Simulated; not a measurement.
CrF2:

```
CELL_PARAMETERS angstrom
3.03648 0.00000 0.00000
-1.51824 2.62967 0.00000
0.00000 0.00000 4.89848
ATOMIC_POSITIONS crystal
Cr 0.00000 0.00000 0.00000
F 0.33333 0.66667 0.25200
F 0.66667 0.33333 0.74800
```

Measurements of this composition are mostly on another form, of space group No. 14.

Base run:

- Program: an electronic-structure code
- Functional: revPBE
- Potentials or basis: built-in PAW
- Cutoff: 420 eV
- Density cutoff: 1680 eV
- k mesh: 7 × 7 × 5
- Occupations: fermi-dirac, width 0.05 eV
- Spin: collinear spin, ferromagnetic start
- Starting moments: [3.0, 0.0, 0.0] μB

Its results: band gap on the k mesh none (metal or under the smearing width); pressure 4.4 GPa; net moment 4.00 μB per cell; site moments Cr +3.25; F +0.05 μB; largest force 0.925 eV/Å.

Question: The run is repeated on the same cell with these changes: functional from revPBE to PBE. What comes out?

Answer: Band gap on the k mesh none (metal or under the smearing width); pressure 1.2 GPa; net moment 4.00 μB per cell; site moments Cr +3.24; F +0.06 μB; largest force 1.057 eV/Å.

PBE binds more tightly than revPBE, so the same cell stands under less pressure.

Caveats: a cell with one magnetic atom can't hold antiferromagnetic order, which such compounds often take; semilocal functionals often make such compounds metallic where correlation or magnetic order opens a gap, which also shifts bond lengths; the potentials were made for another functional, which shifts forces and pressure (some runs); the PAW data sets come from PBE, with cores solved anew for the run's functional, which leaves a small shift of forces and pressure (some runs); forces of over 1 eV/Å show positions far from the minimum, so gaps and moduli don't describe the material at rest (some runs).

Not every run made on this cell is shown here.

Wall-clock times with 3 atoms in the input: PBE band structure, 3.6 s; revPBE band structure, 5 s. They ran on 2 threads of Arm Neoverse V2. Launch command: `dft run input.yaml --threads 2 --pin off --max-ram 5632MiB --backend cpu --events-out ev --progress --plain --runs-dir out`. Each time covers all that its run computed. The hosts were shared with other jobs. The program was a development build.
